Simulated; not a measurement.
MgI₂ built on the CdCl2 prototype, relaxed with r2SCAN+rVV10, was run in a plane-wave code under altered settings. All numbers are computed, without spin polarisation but where a row says otherwise.

```xyz
3
Lattice="2.0787 1.2001 6.8923 -2.0787 1.2001 6.8923 0.0000 -2.4003 6.8923" Properties=species:S:1:pos:R:3 pbc="T T T"
Mg    0.0000    0.0000    0.0000
I     0.0000    0.0000    5.2248
I     0.0000    0.0000   15.4522
```

The base run's other keys:
```yaml
kpoints:
  mp_grid: { grid: [6, 6, 6] }
hamiltonian:
  xc: pbe
scf:
  occupations: { method: fixed }
  n_extra_bands: 4
```

It takes 7 iterations with 1991 plane waves at 420 eV and 32 k points, and leaves a mean stress of +1.13 GPa. The gap over this mesh is 3.268 eV. It ran on 4 threads of Arm Neoverse V2 (shared host).

Outcomes, with energy and stress as changes against the base:
```tsv
setting	outcome	ΔF (meV/atom)	Δ mean stress (GPa)	gap on the mesh (eV)	iterations	wall time
scf.occupations: gaussian 0.2	converged	0.0	0.00	3.268	6	1 s
scf.mixing.preconditioner: kerker	converged	0.0	0.00	3.268	8	1.1 s
kpoints.mp_grid.grid: [5, 5, 5]	converged	+1.2	+0.02	3.510	7	0.74 s
hamiltonian.xc: lda	converged	–	-2.63	3.088	7	1.1 s
scf.n_extra_bands: 0	converged	0.0	0.00	3.268	6	0.92 s
basis.xc_grid: 1	converged	0.0	0.00	3.268	7	1.1 s
basis.ecutwfc: 500	converged	-0.6	0.00	3.268	7	1.5 s
scf.occupations: cold 0.05	converged	0.0	0.00	3.268	7	1.1 s
basis.ecutwfc: 600	converged	-0.7	0.00	3.268	7	1.7 s
scf.occupations: gaussian 0.5	converged	0.0	0.00	3.268	6	1.1 s
scf.occupations: gaussian 0.001	converged	0.0	0.00	3.268	7	1.1 s
scf.occupations: cold 0.5	converged	0.0	0.00	3.268	8	1.3 s
kpoints.mp_grid.grid: [4, 4, 4]	converged	+7.5	+0.12	3.263	7	0.61 s
hamiltonian.pseudopotentials: ultrasoft	refused	–	–	–	–	0.02 s
```
A dash marks a value that wasn't obtained or can't be compared. Stress is positive in compression. The base took 1.1 s.

- kpoints.mp_grid.grid: [5, 5, 5]. The free energy moves by +1.2 meV an atom, the mean stress by +0.02 GPa and the gap on the mesh by +0.242 eV (to 3.510). The gap changes mostly because other points are sampled; a mesh that misses a band edge overestimates it. The mesh is too coarse.
- hamiltonian.xc: lda. The mean stress moves by -2.63 GPa and the gap on the mesh by -0.180 eV (to 3.088). It's another functional on the same cell, so totals aren't comparable.
- kpoints.mp_grid.grid: [4, 4, 4]. The free energy moves by +7.5 meV an atom, the mean stress by +0.12 GPa and the gap on the mesh by -0.005 eV (to 3.263). The mesh is too coarse.
- hamiltonian.pseudopotentials: ultrasoft. The input is refused before any iteration. Error: YAML parse error: line 14 column 29: unknown variant `uspp`, expected one of nc, nc_fr, paw, paw_fr, all_electron

Within 1 meV an atom, 0.1 GPa and 0.005 eV of the base stay: scf.occupations: gaussian 0.2; scf.mixing.preconditioner: kerker; scf.n_extra_bands: 0; basis.xc_grid: 1; basis.ecutwfc: 500; scf.occupations: cold 0.05; basis.ecutwfc: 600; scf.occupations: gaussian 0.5; scf.occupations: gaussian 0.001; scf.occupations: cold 0.5.

Spin-orbit coupling is left out, which matters wherever the heavy atoms make up the band edges.
